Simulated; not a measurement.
**Structure optimisation: niobium, diamond**

Theory: DFT, PBE, plane waves (420 eV) with PAW, scalar-relativistic.

k-point mesh 9×9×9, Fermi-Dirac smearing 0.1 eV, no spin polarisation. Cell and atoms relax.

Starting structure:

```
CELL_PARAMETERS angstrom
0.00000 2.89513 2.89513
2.89513 0.00000 2.89513
2.89513 2.89513 0.00000
ATOMIC_POSITIONS crystal
Nb 0.12500 0.12500 0.12500
Nb 0.87500 0.87500 0.87500
```

**Question.** What cell does the relaxation end in?

**Answer.** Fd-3m with a = 5.916 Å; 25.88 Å³ per atom against 24.27 at the start (6.7 %).

**Question.** How much energy does the relaxation gain?

**Answer.** 22.6 meV per atom.

Time and hardware: the PBE relaxation behind this (2 atoms in its input) took 8.7 s (wall time) on one thread of Intel Xeon Platinum 8259CL (Skylake/Cascade Lake). The host was shared with other jobs. The program was a development build.
